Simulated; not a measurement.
This AlB3As4 structure is the end of a relaxation. The cell was found from a structure generator's guess, not taken from experiment.

All numbers below come from DFT PBE, scalar-relativistic, plane waves, PAW. Cutoff 420 eV, Γ-centred mesh, Gaussian smearing, no spin polarisation.

```yaml
crystal:
  lattice:
    - [3.52943, 0.00000, 0.00000]
    - [0.00000, 3.52943, 0.00000]
    - [0.00000, 0.00000, 10.31182]
  atoms:
    - { symbol: Al, position: [0.00000, 0.00000, 0.50000] }
    - { symbol: B, position: [0.00000, 0.00000, 0.00000] }
    - { symbol: B, position: [0.50000, 0.50000, 0.22914] }
    - { symbol: B, position: [0.50000, 0.50000, 0.77086] }
    - { symbol: As, position: [0.50000, 0.00000, 0.11455] }
    - { symbol: As, position: [0.00000, 0.50000, 0.34259] }
    - { symbol: As, position: [0.50000, 0.00000, 0.65741] }
    - { symbol: As, position: [0.00000, 0.50000, 0.88545] }
```

The zero of energy is the elements' standard structures at the same level; no fitted shifts are applied.

Q: Find its symmetry and describe it.

A: P-4m2 (No. 115), with Al and B ordered on zinc blende sites. Conventional cell: a = 3.529 Å, c = 10.312 Å. Al is surrounded by 4 As at 2.40 Å; B on a site of symmetry -4m2 is surrounded by 4 As at 2.12 Å; B on a site of symmetry 2mm is surrounded by 4 As at 2.12 Å; around As on its first site lie 4 B at 2.12 Å; 1 more site not described.

Q: What is its formation energy per atom?

A: +0.003 eV/atom. The formation energy is too near zero to say whether this cell lies below the elements.

Q: Is it a metal?

A: No, the gap on the 10×10×4 mesh is 0.60 eV.

The last run used a 10×10×4 mesh (in the run's order of axes) for its 8-atom cell and Gaussian smearing of 0.02 eV. Kohn–Sham gaps at this level usually fall short of measured ones. The reference form of As is held partly by dispersion forces, which this level lacks. A structure relaxed within its symmetry needn't be a true minimum.

Wall times with 8 atoms in the input, where recorded: PBE single point, 3.8 s; PBE cell relaxation (2 runs), 25 to 50 s each. They ran on one thread of AMD EPYC 9R45 (Zen 5). Launch command: `dft run input.yaml --threads 1 --pin off --max-ram 2560MiB --backend cpu --events-out ev --progress --plain --runs-dir out`. The times give a sense of scale, and aren't a controlled comparison. The hosts were shared with other jobs. The program was a development build.
